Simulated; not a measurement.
Theory: DFT PBE, scalar-relativistic, plane waves, PAW. All cells share a 420 eV cutoff and Γ-centred k meshes spaced at most about 0.3 Å⁻¹ (about 0.25 or finer for metals, 2π included). Spin is collinear.

Temperature and zero-point effects are left out.

Question: Order these relaxed structures of MnH₄ by energy, lowest first, with the energy over the lowest of them.
1.
(parallel moments up to 1.1 μB)
```xyz
5
Lattice="1.3211 -2.1813 0.0000 1.3211 2.1813 0.0000 0.0000 0.0000 6.3246" Properties=species:S:1:pos:R:3 pbc="T T T"
Mn    0.0000    0.0000    0.0000
H     0.4403    0.0000    4.7216
H     2.2019    0.0000    4.7216
H     2.2019    0.0000    1.6030
H     0.4403    0.0000    1.6030
```

2.
(parallel moments up to 1.4 μB)
```xyz
5
Lattice="2.4276 0.0000 0.0000 -1.2138 2.1024 0.0000 0.0000 0.0000 8.6841" Properties=species:S:1:pos:R:3 pbc="T T T"
Mn    0.0000    0.0000    0.0000
H     0.0000    1.4016    7.6497
H     0.0000    1.4016    4.3417
H     1.2138    0.7008    1.0344
H     1.2138    0.7008    4.3424
```

3.
(parallel moments up to 3.1 μB)
```xyz
5
Lattice="4.7244 0.0000 0.0000 0.0000 4.7244 0.0000 0.0000 0.0000 2.7041" Properties=species:S:1:pos:R:3 pbc="T T T"
Mn    2.3622    2.3622    0.0000
H     0.4341    2.3622    0.0000
H     4.2904    2.3622    0.0000
H     2.3622    0.4341    0.0000
H     2.3622    4.2904    0.0000
```

Answer: 1 (0 meV/atom), 2 (70 meV/atom), 3 (306 meV/atom). Forms: cell 1 Cmmm; cell 2 P-3m1; cell 3 P4/mmm. Counting H atoms around Mn (those within 1.25 times the shortest such distance or 1.15 times the sum of covalent radii): cell 1 has Mn 4; cell 2 has Mn 6; cell 3 has Mn 4. Cell 1 holds H–H pairs (shortest 0.88 Å); cell 3 holds H–H pairs (shortest 0.87 Å) (bonds between like non-metal atoms; other contacts aren't counted). All come from invented guesses. The lowest form computed isn't among them: it has space group C2/m (No. 12), 9.9 Å³/atom and lies 254 meV/atom below the best shown. Even the lowest of the cells shown lies +0.32 eV/atom against the elements.

No dispersion correction is applied, so the spacing and binding between layers, chains or molecules are poorly described (Cmmm, P-3m1), and this can change margins and order among such cells. With hydrogen, zero-point motion can shift such differences by 10 meV/atom or more. The magnetic state reached may not be the lowest. Cells relaxed within their symmetry can be saddle points. Some candidate types were left out of the draw beforehand, so a known form may be missing.
